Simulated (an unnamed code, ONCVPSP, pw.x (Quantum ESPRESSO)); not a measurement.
# B: does the ONCV potential hold in the solid?

| Quantity | Value |
| --- | --- |
| Element | B (Z = 5) |
| Generator | ONCVPSP 4.0.1 |
| Type | optimised norm-conserving Vanderbilt (ONCV) |
| Functional | PBE |
| Relativity | scalar-relativistic |
| Frozen core | [He] |
| Valence charge | 3 |
| Reference configuration | 2s2 2p1 |
| Partial waves | 2s: rc 1.50 bohr, ncon 4, nbas 7, qcut 4.7 1/bohr, local; 2p: rc 3.65 bohr, ncon 4, nbas 7, qcut 3.4 1/bohr, 2 projectors, debl 2 Ha; d scattering state at 0.11 Ha: rc 3.80 bohr, ncon 4, nbas 7, qcut 2.9 1/bohr, 2 projectors, debl 0.8 Ha |
| Local potential | the s channel |
| Core correction | Teter function, fcfact 5.75, rcfact 1.38 |

Atomic tests: cutoffs needed: 10 Ha and 40 Ha (the cutoffs (Ha) at which the residual kinetic energy of the hardest occupied pseudo-wave falls to 1 and 0.1 mHa per electron); ghost test: no bound ghost flagged; no localised positive-energy state flagged; largest excitation error: +653 meV (all-electron minus pseudo) for 2s1 2p0, out of 4 test configurations.

Crystal test: fcc B in pw.x 7.5, no spin, 18³ k-points, Fermi–Dirac smearing 0.01 Ry, cutoffs 95/380 Ry. The reference is all-electron LAPW (unnamed code) with the same functional, mesh and smearing; V0 and B0 come from Birch–Murnaghan fits to the pressures at five volumes. Errors are pseudo minus all-electron; Δ is the rms difference of the E(V) curves that follow from these fits, minima aligned, over ±6 % about the mean V0. Mesh and smearing are coarse, so the numbers serve the comparison and aren't converged zero-temperature values; the lattice is a test structure that the element need not adopt.

```
V (Å³/atom)  P all-electron (GPa)  P pseudo (GPa)
      5.603                 14.83         -274.37
      5.751                  6.76         -261.23
      5.898                 -0.40         -248.24
      6.045                 -6.74         -235.52
      6.193                -12.37         -223.14
```

All-electron: a0 = 2.867 Å (V0 = 5.89 Å³/atom), B0 = 270.8 GPa.

Pseudopotential: converged, but broken (pressure over 100 GPa off). The pressure does not cross zero within the volumes sampled, so no fit is given. The largest radius (3.80 bohr) exceeds half the bond length (1.92 bohr), so the spheres overlap, which is one possible source of error among others. The pseudo pressure rises with volume over the whole range, a mechanical instability. A pressure error of this size marks a broken potential; the numbers have no physical meaning.

At the middle volume, how do free energy and pressure move when the wave cutoff is lowered (ecutrho kept at four times it)?

| cutoff (Ry) | shift of F (meV/atom) | shift of P (GPa) |
| --- | --- | --- |
| 43 | +7.5 | -0.15 |
| 57 | +4.1 | +0.19 |
| 76 | +2.9 | -0.01 |

Input at the middle volume:

```
&control
  calculation='scf', prefix='x', pseudo_dir='./', outdir='./tmp', tstress=.true., disk_io='low'
/
&system
  ibrav=0, nat=1, ntyp=1, ecutwfc=95, ecutrho=380, nbnd=8,
  occupations='smearing', smearing='fd', degauss=0.01
/
&electrons
  conv_thr=1e-09, mixing_beta=0.4, electron_maxstep=70
/
ATOMIC_SPECIES
B 1.0 B.UPF
CELL_PARAMETERS angstrom
  0.00000000 1.43403007 1.43403007
  1.43403007 0.00000000 1.43403007
  1.43403007 1.43403007 0.00000000
ATOMIC_POSITIONS crystal
B 0.0000 0.0000 0.0000
K_POINTS automatic
18 18 18 0 0 0
```

```bash
pw.x < B.scf.in > B.scf.out
```

Lines of the output:

```
Message from routine setup:
     using ibrav=0 with symmetry is DISCOURAGED, use correct ibrav instead
     lattice parameter (alat)  =       3.8324  a.u.
     unit-cell volume          =      39.8017 (a.u.)^3
     number of electrons       =         3.00
     number of Kohn-Sham states=            8
     kinetic-energy cutoff     =      95.0000  Ry
     charge density cutoff     =     380.0000  Ry
     scf convergence threshold =      1.0E-09
     Exchange-correlation= PBE
     number of k points=   195  Fermi-Dirac smearing, width (Ry)=  0.0100
     iteration #  1     ecut=    95.00 Ry     beta= 0.40
     total energy              =      -6.01180289 Ry
     estimated scf accuracy    <       0.01705512 Ry
     iteration #  2     ecut=    95.00 Ry     beta= 0.40
     total energy              =      -6.01002886 Ry
     estimated scf accuracy    <       0.00582327 Ry
     iteration #  3     ecut=    95.00 Ry     beta= 0.40
     total energy              =      -6.01012115 Ry
     estimated scf accuracy    <       0.00000363 Ry
     iteration #  4     ecut=    95.00 Ry     beta= 0.40
     total energy              =      -6.01012210 Ry
     estimated scf accuracy    <       0.00000023 Ry
     iteration #  5     ecut=    95.00 Ry     beta= 0.40
     total energy              =      -6.01012210 Ry
     estimated scf accuracy    <          3.4E-09 Ry
     iteration #  6     ecut=    95.00 Ry     beta= 0.40
     the Fermi energy is    13.6096 ev
!    total energy              =      -6.01012210 Ry
     estimated scf accuracy    <          4.3E-10 Ry
     smearing contrib. (-TS)   =      -0.00070572 Ry
     The total energy is F=E-TS. E is the sum of the following terms:
     one-electron contribution =       4.16037718 Ry
     hartree contribution      =       0.01368762 Ry
     xc contribution           =      -2.57002832 Ry
     ewald contribution        =      -7.61345288 Ry
     convergence has been achieved in   6 iterations
          total   stress  (Ry/bohr**3)                   (kbar)     P=    -2482.40
```

The run at the middle volume (195 k-points, 6 iterations) took about 6.1 s on one core of a shared host (AMD EPYC 9R45 96-Core Processor, 96 threads, 376 GiB, load 66).
